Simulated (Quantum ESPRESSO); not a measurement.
## AlCl in Quantum ESPRESSO: the effect of target pressure

Crystal: AlCl.

```
Al Cl
1.0
     0.00000    2.84863    2.84863
     2.84863    0.00000    2.84863
     2.84863    2.84863    0.00000
Al Cl
1 1
Cartesian
  2.8486 2.8486 2.8486
  0.0000 0.0000 0.0000
```

The cell was built by a generator and needn't be a form met in nature.

Alike in all runs:

| Property | Result |
| --- | --- |
| Program | Quantum ESPRESSO 7.5 |
| Task | phonons |
| Functional | PBEsol |
| Potentials or basis | GBRV 1.5 PBEsol |
| Cutoff | 612 eV |
| Density cutoff | 4898 eV |
| k mesh | 6 × 6 × 6, shifted |
| Occupations | fermi-dirac, width 0.05 eV |
| Spin | no spin polarisation |

Each run relaxes the cell or the atoms first.

**Question.** One run gave: relaxed volume 19.85 Å³/atom; highest phonon frequency 164 cm⁻¹. Which target pressure did it use?
A. 0 GPa
B. 80 GPa
C. 10 GPa

**Answer.** C.

| target pressure | relaxed volume (Å³/atom) | highest phonon frequency (cm⁻¹) |
| --- | --- | --- |
| 0 GPa | 25.99 | 55 |
| 10 GPa | 19.85 | 164 |
| 80 GPa | 11.09 | 387 |

Caveats: the cell is more than 3 GPa from zero pressure, which shifts response properties (some runs); the mesh is thin for the phonons of a metal (some runs); the volume moved by over 15 % at a fixed basis, so the end points are rough (some runs).

Run times: 3 timed runs behind this (PBEsol phonon) took 91 s to 3 min of wall time each, on one thread of AMD EPYC 7R13 (Zen 3). The hosts were shared with other jobs.
